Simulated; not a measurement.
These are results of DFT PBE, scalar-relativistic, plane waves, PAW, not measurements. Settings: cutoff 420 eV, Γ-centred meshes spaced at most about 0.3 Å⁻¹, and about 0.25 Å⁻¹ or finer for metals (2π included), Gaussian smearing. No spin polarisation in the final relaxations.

These are static total energies at zero pressure. All come from trial cells, and lower structures may exist.

Question: Which of these relaxed structures of Sr2Ge2As is the lowest in energy?
A.

```
Sr Ge As
1.0
     2.10790   -7.12512    0.00000
     2.10790    7.12512    0.00000
     0.00000    0.00000    4.38826
Sr Ge As
2 2 1
Direct
  0.62003 0.37997 0.50000
  0.37997 0.62003 0.50000
  0.80204 0.19796 0.00000
  0.19796 0.80204 0.00000
  0.00000 0.00000 0.00000
```

B.

```
Sr Ge As
1.0
    -1.92030    1.92030    9.24517
     1.92030   -1.92030    9.24517
     1.92030    1.92030   -9.24517
Sr Ge As
2 2 1
Direct
  0.40252 0.40252 0.00000
  0.59748 0.59748 0.00000
  0.75000 0.25000 0.50000
  0.25000 0.75000 0.50000
  0.00000 0.00000 0.00000
```

C.

```
Sr Ge As
1.0
     4.28149    0.00000    0.00000
    -2.14075    3.70788    0.00000
     0.00000    0.00000    9.44095
Sr Ge As
2 2 1
Direct
  0.33333 0.66667 0.18824
  0.66667 0.33333 0.81176
  0.33333 0.66667 0.55143
  0.66667 0.33333 0.44857
  0.00000 0.00000 0.00000
```

D.

```
Sr Ge As
1.0
     4.40377    0.00000    0.00000
    -2.20189    3.81378    0.00000
     0.00000    0.00000    9.09866
Sr Ge As
2 2 1
Direct
  0.00000 0.00000 0.74233
  0.00000 0.00000 0.25767
  0.66667 0.33333 0.50000
  0.33333 0.66667 0.00000
  0.66667 0.33333 0.00000
```

Answer: C. It has space group P-3m1 (No. 164); the next, A, with space group Cmmm (No. 65), lies 14 meV/atom higher. Counting Ge or Sr atoms around As (for each partner element, those within 1.25 times its shortest distance or 1.15 times the sum of covalent radii, where it is the nearest in units of that sum or under 1.3), the lowest has As 6 and the next has As 10. The next holds Ge–Ge chains (shortest 2.58 Å); in the lowest the shortest Ge–Ge distance is 2.66 Å, near bonding range too.

The k mesh leaves some 4 meV/atom of noise in the energy of each metallic cell. A magnetic state wasn't ruled out in cells without spin, among them P-3m1, Cmmm, I4/mmm, P-6m2. Cells relaxed within their symmetry can be saddle points. Some candidate types were left out of the draw beforehand, so a known form may be missing.

Time and hardware: 4 of the runs behind this (PBE cell relaxation; inputs of 5 atoms) needed 2 to 8.6 min of wall time each, on one thread of Intel Xeon Platinum 8259CL (Skylake/Cascade Lake). Launch command: `dft run input.yaml --threads 1 --pin off --max-ram 2560MiB --backend cpu --events-out ev --progress --plain --runs-dir out`. The hosts were shared, and the program was a development build.
